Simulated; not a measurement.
Two states of NiO

```
Ni O
1.0
     4.25948    2.12974    2.12974
     2.12974    4.25948    2.12974
     2.12974    2.12974    4.25948
Ni O
2 2
Direct
  0.00000 0.00000 0.00000
  0.50000 0.50000 0.50000
  0.25000 0.25000 0.25000
  0.75000 0.75000 0.75000
```

Level: r2SCAN; 500 eV; 7×7×7 Γ-centred mesh; gaussian occupations (width 0.031 eV); the program, fixed geometry.

State A: Ni1 up, Ni2 down (collinear spin). State B: Ni1 up, Ni2 up (collinear spin).

Question: Which state is lower, and how do they differ?

Answer: State A is lower by 71.6 meV an atom at zero smearing.

```json
{"state": "A", "free energy (meV/atom)": "0.0", "largest moment in a small sphere (μB)": "1.60", "net moment (μB/cell)": "0.00", "gap on mesh (eV)": "2.46", "pressure (GPa)": "-12.9", "largest force (eV/Å)": "0.00"}
{"state": "B", "free energy (meV/atom)": "71.6", "largest moment in a small sphere (μB)": "1.68", "net moment (μB/cell)": "4.00", "gap on mesh (eV)": "0.98", "pressure (GPa)": "-9.7", "largest force (eV/Å)": "0.00"}
```

Origin: a known structure type with other elements, at an estimated volume, so it need not be a known compound. Caveats: atoms or cell far from equilibrium; gaps of Fe, Co and Ni magnets come out low on these datasets; an odd or shifted mesh can miss the band edges, so this level's true gap may be smaller.

Timing: of two timed runs behind this (inputs of 4 atoms), the shorter took 49 s of wall time and the longer 55 s, on one thread (processor not recorded). The program was a development build.
